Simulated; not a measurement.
Cu5Si3: short dynamics, then relaxation

A packing of 24 atoms, thrown in at random and pushed apart as soft spheres with like charges further apart (15 Cu, 9 Si) went through Langevin stages in a fixed cell of 13.04 Å³/atom, at one k point, without spin and with a Fermi–Dirac width of kT (0.05 eV at least). The calculation used DFT PBE, scalar-relativistic, plane waves, PAW.

```json
{"thermostat (K)": "2150", "duration (fs)": "72", "friction (1/fs)": "0.030", "cutoff (eV)": "320", "mean T (K)": "2121", "mean P (GPa)": "14.2", "mean square displacement (Å²)": "0.17"}
{"thermostat (K)": "2150", "duration (fs)": "243", "friction (1/fs)": "0.030", "cutoff (eV)": "420", "mean T (K)": "2112", "mean P (GPa)": "16.9", "mean square displacement (Å²)": "0.49"}
{"thermostat (K)": "1550", "duration (fs)": "228", "friction (1/fs)": "0.030", "cutoff (eV)": "420", "mean T (K)": "1703", "mean P (GPa)": "14.3", "mean square displacement (Å²)": "0.29"}
{"thermostat (K)": "860", "duration (fs)": "273", "friction (1/fs)": "0.030", "cutoff (eV)": "420", "mean T (K)": "913", "mean P (GPa)": "9.2", "mean square displacement (Å²)": "0.27"}
{"thermostat (K)": "300", "duration (fs)": "333", "friction (1/fs)": "0.030", "cutoff (eV)": "420", "mean T (K)": "351", "mean P (GPa)": "6.0", "mean square displacement (Å²)": "0.14"}
```

Means run over the second half of a stage; pressure includes the kinetic part; displacements count from the stage's start, the atoms' common shift taken off. In so short a run the atoms moved about a bond length or less in the hot stages, so this is an annealed packing, not a quenched equilibrium liquid.

Cell and atoms were then relaxed on coarser meshes and computed once more: Cutoff 420 eV; k points 4×5×5 on the computed 24-atom cell (Γ-centred); Gaussian smearing, width 0.10 eV; no spin polarisation.

What structure is left?

One draw of many: 13.15 Å³/atom with no gap on the mesh, 0.12 eV/atom above the elements' standard states (static lattices, no corrections for gases) (a random packing after short dynamics, relaxed).

Counting as bonded all pairs within 1.2 times the summed covalent radii:

| atom → neighbour | mean count | mean length (Å) | spread (Å) |
| --- | --- | --- | --- |
| Cu → Cu | 7.20 | 2.62 | 0.14 |
| Cu → Si | 3.60 | 2.54 | 0.13 |
| Si → Cu | 6.00 | 2.54 | 0.13 |
| Si → Si | 2.22 | 2.55 | 0.06 |

Angles between all pairs of such bonds at an atom (mean ± spread): 97 ± 34° at Cu, 98 ± 33° at Si.

```xyz
24
Lattice="7.1848 -0.1217 -0.3435 -0.1192 7.1826 0.2468 -0.3789 0.2644 6.1459" Properties=species:S:1:pos:R:3 pbc="T T T"
Cu    2.0985    4.3505    6.0886
Cu    6.6260    0.9251    4.4746
Cu    3.4542    6.5876    0.8434
Cu    4.9663    0.0793    2.7147
Cu    0.9658    5.3814    1.3943
Cu    3.6385    1.0570    4.6523
Cu    3.4208    1.9367    0.6381
Cu    6.1580    5.5350    5.1542
Cu    1.8055    2.9042    2.2103
Cu    5.6833    0.9194    0.3960
Cu    0.0519    3.0112    0.2130
Cu    1.3783    6.7350    5.2578
Cu    1.1232    0.7742    0.9356
Cu    3.6398    5.6679    4.6766
Cu    3.5479    4.6700    2.2988
Si    6.0977    4.1488    3.1556
Si    4.2663    2.4497    2.8751
Si    1.5605    4.6324    3.7924
Si    2.4328    7.2545    2.9753
Si    1.4902    2.2661    4.7480
Si    5.6307    5.5975    1.2202
Si    6.8129    1.9247    2.2883
Si    0.0044    6.6664    3.3031
Si    4.5430    3.3921    5.1873
```

The final mesh leaves forces up to 0.33 eV/Å and stresses up to 1.1 GPa: the relaxation ran on a coarser mesh, so the cell's shape, its bonds and its energy belong partly to that mesh.

The relaxation stopped before its thresholds.

Cost: 6 runs of about 59 core-minutes in all (earlier runs that led there not counted), on Intel Xeon 6975P-C (Granite Rapids) (shared hosts).